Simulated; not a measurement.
A crystal relaxed with r2SCAN in a plane-wave code has space group P4/mmm (No. 123) and a = 3.409 Å, c = 4.819 Å.

```json
{"atom": "Xx", "site": "1a", "x": "0.0000", "y": "0.0000", "z": "0.0000"}
{"atom": "N", "site": "1b", "x": "0.0000", "y": "0.0000", "z": "0.5000"}
{"atom": "Lu", "site": "1d", "x": "0.5000", "y": "0.5000", "z": "0.5000"}
{"atom": "N", "site": "1c", "x": "0.5000", "y": "0.5000", "z": "0.0000"}
```

The r2SCAN gap is direct at Γ: 0.43 eV. A second conduction valley, at M, lies only 2 meV higher, so their order isn't settled. With HSE06 the valence top lies at Γ and the conduction bottom at M, 1.007 eV higher; the smallest vertical gap, at Γ, is 1.010 eV. Least and direct gap differ so little that the kind isn't settled. A second conduction valley, at Γ, lies only 3 meV higher, so their order isn't settled. Meshes: r2SCAN 8×8×6, HSE06 6×6×4.

Task: Which element is Xx?
A. La
B. Sc
C. Y

Result: C. Xx is Y: YLuN2, ordered on the rocksalt lattice (P4/mmm) with 4 atoms a cell. Y has 6 N at 2.41 Å; N has 2 Y at 2.41 Å and 4 Lu at 2.41 Å; Lu has 6 N at 2.41 Å; N has 2 Lu at 2.41 Å and 4 Y at 2.41 Å.

Values at 0 K without nuclear motion; spin polarisation is off, and the phase may be a hypothetical one.

The runs are scalar-relativistic, without spin-orbit coupling.

The meshes of the hybrids are coarse, so their gaps aren't converged to the digits shown.

Timing: 5 timed runs behind this (inputs of 4 atoms) took 9.6 s to 3.4 min of wall time each (median 29 s), on 2 threads of Arm Neoverse N1. Of these: r2SCAN single point, 18 s; r2SCAN relaxation, 36 s; HSE06 single point, 3.4 min. Each time covers all that its run computed. The hosts were shared with other jobs. The program was a development build.
